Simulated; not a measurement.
Steps from a short run of molecular dynamics on a 1×1×1 supercell (4 atoms) of CSi (ordering on diamond), relaxed with r2SCAN; forces from PBEsol in a PAW code, 6×6×6 mesh, Fermi-Dirac smearing of 0.086 eV, Langevin thermostat and barostat (NPT), set at 1000 K. Classical nuclei, no spin polarisation; a few dozen steps show the first response, not equilibrium. The structure comes from a prototype and may be hypothetical.

**Question.** At 6 fs the positions in Å are
```
cell (Å): 1.267 0.731 7.177; -1.267 0.731 7.177; 0.000 -1.463 7.177
C   -0.028   0.011   3.712
Si   0.001   0.008  15.678
C   -0.028   0.026  17.773
Si   0.027  -0.038   5.876
```
What are the forces, and how far does the free energy (smearing included) lie above that of step 0, with the atoms on their sites?

**Answer.** 19.3 meV an atom; forces in eV/Å:
```
cell (Å), as above: 1.267 0.731 7.177; -1.267 0.731 7.177; 0.000 -1.463 7.177
C    0.105   0.563   1.342
Si  -0.056   0.037  -0.670
C    0.026  -0.666  -0.960
Si  -0.074   0.067   0.288
```

**Question.** At 30 fs the positions in Å are
```
cell (Å): 1.266 0.731 7.171; -1.266 0.731 7.171; 0.000 -1.461 7.171
C   -0.064  -0.077   3.728
Si   0.110  -0.011  15.516
C   -0.058  -0.051  17.688
Si   0.202  -0.185   6.014
```
What are the forces, and how far does the free energy (smearing included) lie above that of step 0, with the atoms on their sites?

**Answer.** 60.3 meV an atom; forces in eV/Å:
```
cell (Å), as above: 1.266 0.731 7.171; -1.266 0.731 7.171; 0.000 -1.461 7.171
C    0.556   0.797  -0.851
Si  -0.283  -0.039   0.910
C    0.029  -0.870   1.180
Si  -0.302   0.113  -1.239
```

**Question.** At 36 fs the positions in Å are
```
cell (Å): 1.267 0.731 7.176; -1.267 0.731 7.176; 0.000 -1.462 7.176
C   -0.057  -0.086   3.730
Si   0.150  -0.031  15.509
C   -0.047  -0.065  17.687
Si   0.251  -0.219   6.041
```
What are the forces, and how far does the free energy (smearing included) lie above that of step 0, with the atoms on their sites?

**Answer.** 83.3 meV an atom; forces in eV/Å:
```
cell (Å), as above: 1.267 0.731 7.176; -1.267 0.731 7.176; 0.000 -1.462 7.176
C    0.755   0.581  -1.202
Si  -0.316  -0.034   1.098
C   -0.096  -0.690   1.538
Si  -0.342   0.143  -1.435
```

**Question.** At 42 fs the positions in Å are
```
cell (Å): 1.267 0.731 7.177; -1.267 0.731 7.177; 0.000 -1.463 7.177
C   -0.047  -0.060   3.694
Si   0.180  -0.066  15.513
C   -0.030  -0.094  17.731
Si   0.304  -0.259   6.049
```
What are the forces, and how far does the free energy (smearing included) lie above that of step 0, with the atoms on their sites?

**Answer.** 78.5 meV an atom; forces in eV/Å:
```
cell (Å), as above: 1.267 0.731 7.177; -1.267 0.731 7.177; 0.000 -1.463 7.177
C    1.100  -1.476  -0.374
Si  -0.311   0.004   0.888
C   -0.480   1.313   0.659
Si  -0.309   0.159  -1.173
```

**Question.** At 66 fs the positions in Å are
```
cell (Å): 1.265 0.731 7.169; -1.265 0.731 7.169; 0.000 -1.461 7.169
C    0.061  -0.111   3.676
Si   0.262  -0.154  15.545
C    0.100  -0.134  17.807
Si   0.411  -0.452   5.880
```
What are the forces, and how far does the free energy (smearing included) lie above that of step 0, with the atoms on their sites?

**Answer.** 77.0 meV an atom; forces in eV/Å:
```
cell (Å), as above: 1.265 0.731 7.169; -1.265 0.731 7.169; 0.000 -1.461 7.169
C    2.123  -1.324   0.869
Si  -0.258   0.074  -0.197
C   -1.585   0.950  -1.217
Si  -0.280   0.300   0.545
```

**Question.** At 72 fs the positions in Å are
```
cell (Å): 1.264 0.730 7.163; -1.264 0.730 7.163; 0.000 -1.460 7.163
C    0.116  -0.135   3.742
Si   0.269  -0.166  15.561
C    0.111  -0.116  17.743
Si   0.433  -0.482   5.821
```
What are the forces, and how far does the free energy (smearing included) lie above that of step 0, with the atoms on their sites?

**Answer.** 54.8 meV an atom; forces in eV/Å:
```
cell (Å), as above: 1.264 0.730 7.163; -1.264 0.730 7.163; 0.000 -1.460 7.163
C    0.306   0.342   0.060
Si  -0.323   0.110  -0.050
C    0.370  -0.922  -0.697
Si  -0.353   0.470   0.687
```

Run time: the PBEsol dynamics run behind this (4 atoms in its input) took 37 s of wall time on 4 threads of Arm Neoverse V2, with a peak memory of 0.42 GiB. Command: `dft run input.yaml --threads 4 --pin off --max-ram 3686MiB --backend cpu --events-out ev --progress --plain --runs-dir out`. The host was shared, and the program was a development build.
